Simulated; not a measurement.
All numbers below come from an electronic-structure code, DFT PBE, scalar-relativistic, plane waves, PAW. Settings: cutoff 420 eV, Γ-centred meshes spaced at most about 0.3 Å⁻¹, and about 0.25 Å⁻¹ or finer for metals (2π included), Gaussian smearing. No spin polarisation.

Temperature and zero-point effects are left out.

Question: Which of these relaxed structures of Ti2TeAs2 is the lowest in energy?
A.

```cif
data_structure
_symmetry_space_group_name_H-M 'I4/mmm'
_symmetry_Int_Tables_number 139
_cell_length_a 4.7544
_cell_length_b 4.7544
_cell_length_c 8.9388
_cell_angle_alpha 90.000
_cell_angle_beta 90.000
_cell_angle_gamma 90.000
_cell_volume 202.06
loop_
_atom_site_label
_atom_site_type_symbol
_atom_site_symmetry_multiplicity
_atom_site_Wyckoff_symbol
_atom_site_fract_x
_atom_site_fract_y
_atom_site_fract_z
_atom_site_occupancy
Ti1 Ti 4 d 0.00000 0.50000 0.25000 1
Te1 Te 2 a 0.00000 0.00000 0.00000 1
As1 As 4 e 0.50000 0.50000 0.14023 1
```

B.

```cif
data_structure
_symmetry_space_group_name_H-M 'R3m:H'
_symmetry_Int_Tables_number 160
_cell_length_a 3.6701
_cell_length_b 3.6701
_cell_length_c 26.9806
_cell_angle_alpha 90.000
_cell_angle_beta 90.000
_cell_angle_gamma 120.000
_cell_volume 314.73
loop_
_atom_site_label
_atom_site_type_symbol
_atom_site_symmetry_multiplicity
_atom_site_Wyckoff_symbol
_atom_site_fract_x
_atom_site_fract_y
_atom_site_fract_z
_atom_site_occupancy
Ti1 Ti 3 a 0.33333 0.66667 0.27643 1
Ti2 Ti 3 a 0.33333 0.66667 0.05369 1
Te1 Te 3 a 0.66667 0.33333 0.12058 1
As1 As 3 a 0.00000 0.00000 0.22317 1
As2 As 3 a 0.66667 0.33333 0.33313 1
```

C.

```cif
data_structure
_symmetry_space_group_name_H-M 'P3m1'
_symmetry_Int_Tables_number 156
_cell_length_a 3.7876
_cell_length_b 3.7876
_cell_length_c 8.7866
_cell_angle_alpha 90.000
_cell_angle_beta 90.000
_cell_angle_gamma 120.000
_cell_volume 109.16
loop_
_atom_site_label
_atom_site_type_symbol
_atom_site_symmetry_multiplicity
_atom_site_Wyckoff_symbol
_atom_site_fract_x
_atom_site_fract_y
_atom_site_fract_z
_atom_site_occupancy
Ti1 Ti 1 c 0.66667 0.33333 0.80005 1
Ti2 Ti 1 b 0.33333 0.66667 0.48160 1
Te1 Te 1 a 0.00000 0.00000 0.28232 1
As1 As 1 a 0.00000 0.00000 0.63967 1
As2 As 1 a 0.00000 0.00000 0.95795 1
```

D.

```cif
data_structure
_symmetry_space_group_name_H-M 'P3m1'
_symmetry_Int_Tables_number 156
_cell_length_a 3.6654
_cell_length_b 3.6654
_cell_length_c 9.3262
_cell_angle_alpha 90.000
_cell_angle_beta 90.000
_cell_angle_gamma 120.000
_cell_volume 108.51
loop_
_atom_site_label
_atom_site_type_symbol
_atom_site_symmetry_multiplicity
_atom_site_Wyckoff_symbol
_atom_site_fract_x
_atom_site_fract_y
_atom_site_fract_z
_atom_site_occupancy
Ti1 Ti 1 c 0.66667 0.33333 0.64614 1
Ti2 Ti 1 b 0.33333 0.66667 0.97297 1
Te1 Te 1 a 0.00000 0.00000 0.44896 1
As1 As 1 a 0.00000 0.00000 0.80682 1
As2 As 1 c 0.66667 0.33333 0.12511 1
```

Answer: B. The next of these, C, lies 59 meV/atom higher. Forms: B R3m; C P3m1; D P3m1; A I4/mmm. Counting As or Te atoms around Ti (for each partner element, those within 1.25 times its shortest distance or 1.15 times the sum of covalent radii, where it is the nearest in units of that sum or under 1.3; a plus sign parts groups by distance over the sum of covalent radii): B has Ti 6; C has Ti 6; D has Ti 6; A has Ti 4+4. A holds As–As pairs (shortest 2.51 Å) (bonds between like non-metal atoms; other contacts aren't counted). All come from invented guesses.

For metals, differences of a few meV/atom aren't resolved. Weakly bound directions are ill-defined at this level, which has no dispersion term (P3m1 at 21.7 Å³/atom), and this can change margins and order among such cells. These runs have no spin–orbit coupling, which can matter for Te. Cells relaxed within their symmetry can be saddle points. Some structure types and database cells were kept out of the candidates from the start, so a known form may be missing.
